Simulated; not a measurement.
Two free-standing sheets computed with a PAW code: BaF₂ (1T monolayer, relaxed with r2SCAN, a = 4.205 Å); CdI₂ (1T monolayer, relaxed with r2SCAN, a = 4.290 Å). These are one-electron levels of isolated sheets against the vacuum level; interface dipoles and quasiparticle corrections are left out. Computed values alone, no measurements; non-magnetic cells, some hypothetical.

```json
{"level": "PBE", "BaF2 valence top (eV)": "-7.64", "BaF2 conduction bottom (eV)": "-1.42", "CdI2 valence top (eV)": "-6.36", "CdI2 conduction bottom (eV)": "-3.86"}
{"level": "r2SCAN", "BaF2 valence top (eV)": "-8.03", "BaF2 conduction bottom (eV)": "-0.95", "CdI2 valence top (eV)": "-6.70", "CdI2 conduction bottom (eV)": "-3.75"}
{"level": "HSE06", "BaF2 valence top (eV)": "-9.07", "BaF2 conduction bottom (eV)": "-1.10", "CdI2 valence top (eV)": "-7.03", "CdI2 conduction bottom (eV)": "-3.57"}
{"level": "HSE06+SOC", "BaF2 valence top (eV)": "-9.01", "BaF2 conduction bottom (eV)": "-1.10", "CdI2 valence top (eV)": "-6.66", "CdI2 conduction bottom (eV)": "-3.54"}
{"level": "PBE0", "BaF2 valence top (eV)": "-9.48", "BaF2 conduction bottom (eV)": "-0.79", "CdI2 valence top (eV)": "-7.39", "CdI2 conduction bottom (eV)": "-3.23"}
```

(1) Work out the band offsets of the pair with HSE06+SOC.

(2) Which type of alignment is that, and where do carriers collect?

(3) What is the lattice mismatch?

(4) Do the edges of BaF₂ straddle the water redox levels at pH 0, −4.44 and −5.67 eV?

Answers

(1) Valence offset: -6.66 − (-9.01) = 2.35 eV, with CdI₂ on top. Conduction offset: |-1.10 − (-3.54)| = 2.44 eV, with CdI₂ lower.

(2) Type I: both edges of CdI₂ lie inside the gap of BaF₂, so electrons and holes collect in CdI₂. All levels in the table give this type.

(3) (4.290 − 4.205)/4.205 = +2.0 %, so a stack forms a moiré pattern or strains both layers.

(4) The conduction bottom, -1.10 eV, lies 3.34 eV above H⁺/H₂, and the valence top, -9.01 eV, 3.34 eV below O₂/H₂O: yes, before overpotentials and solvation.

Only the levels marked +SOC include spin-orbit coupling.

Where an edge lies off the special points, it is a point of the mesh or the k point where a search put PBE's edge or least direct gap, reused for the other functionals, whose own edges may lie a little apart; PBE's own value is read along its path and can be a few hundredths of an eV high.

The meshes of the hybrids are coarse, so their gaps aren't converged to the digits shown.

Cost: 14 timed runs behind this (inputs of 3 atoms) needed 7.1 s to 3.1 min of wall time each (median 44 s), on 2 threads of AMD EPYC 7R13 (Zen 3), plus one NVIDIA H100 GPU for 10 of the runs. For example: PBE band structure (2 runs), 7.1 to 12 s each on 2 threads; r2SCAN single point (2 runs), 13 to 20 s each on 2 threads; r2SCAN relaxation (2 runs), 21 to 45 s each on one NVIDIA H100 GPU, with 2 threads; HSE06 single point (2 runs), 44 to 77 s each on one NVIDIA H100 GPU, with 2 threads; PBE relaxation (2 runs), 23 s to 1.7 min each on one NVIDIA H100 GPU, with 2 threads; PBE0 single point (2 runs), 92 s to 1.7 min each on one NVIDIA H100 GPU, with 2 threads. This isn't a like-for-like benchmark. The hosts were shared, and the program was a development build.
